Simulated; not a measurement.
Start of a relaxation of Cd4Te3O:

```
Cd Te O
1.0
     5.95000    0.00000    0.00000
     0.00000    5.95000    0.00000
     0.00000    0.00000    5.95000
Cd Te O
4 3 1
Direct
  0.78500 0.78500 0.21500
  0.78500 0.21500 0.78500
  0.21500 0.78500 0.78500
  0.21500 0.21500 0.21500
  0.50000 0.00000 0.50000
  0.00000 0.50000 0.50000
  0.50000 0.50000 0.00000
  0.00000 0.00000 0.00000
```

These are results of DFT PBE, scalar-relativistic, plane waves, PAW, not measurements. Cutoff 420 eV, Gaussian smearing, Γ-centred meshes. Cell and atoms relax first on a coarse mesh, the cell is then made exact in the group found at 0.06 to 0.08 Å, and last on a converged mesh; the steps can't lower the symmetry of their start. No spin polarisation.

A guess keeps its type if space group and coordination stay and the shape of the cell changes little (axis ratios within about 15 %, angles within 6°); the volume may change.

**Question.** Does this structure survive the relaxation?

**Answer.** It keeps its type. The symmetry stays P-43m (No. 215). The volume per atom grows by 15.0 %, from 26.3 to 30.3 Å³. The shortest distance goes from 2.22 Å (Cd–O) to 2.30 Å (Cd–O). Counting neighbours within 15 % of an atom's shortest distance, the start has Cd 1, O 4, Te 4 and the end Cd 1, O 4, Te 4.

The last run used a 6×6×6 mesh for its 8-atom cell and Gaussian smearing of 0.10 eV. These runs have no spin–orbit coupling, which can matter for Te. A structure relaxed within its symmetry needn't be a true minimum. Another cell of the same search, in I-42m, lies 47 meV/atom lower, so this cell isn't the stable form at this level.

Timing: 3 of the runs behind this (PBE cell relaxation; inputs of 8 atoms) took 24 s to 11 min of wall time each, on one thread of Intel Xeon at 2.5 GHz (Skylake/Cascade Lake). Launch command: `dft run input.yaml --threads 1 --pin off --max-ram 2560MiB --backend cpu --events-out ev --progress --plain --runs-dir out`. The hosts were shared, so the times are rough. The program was a development build.
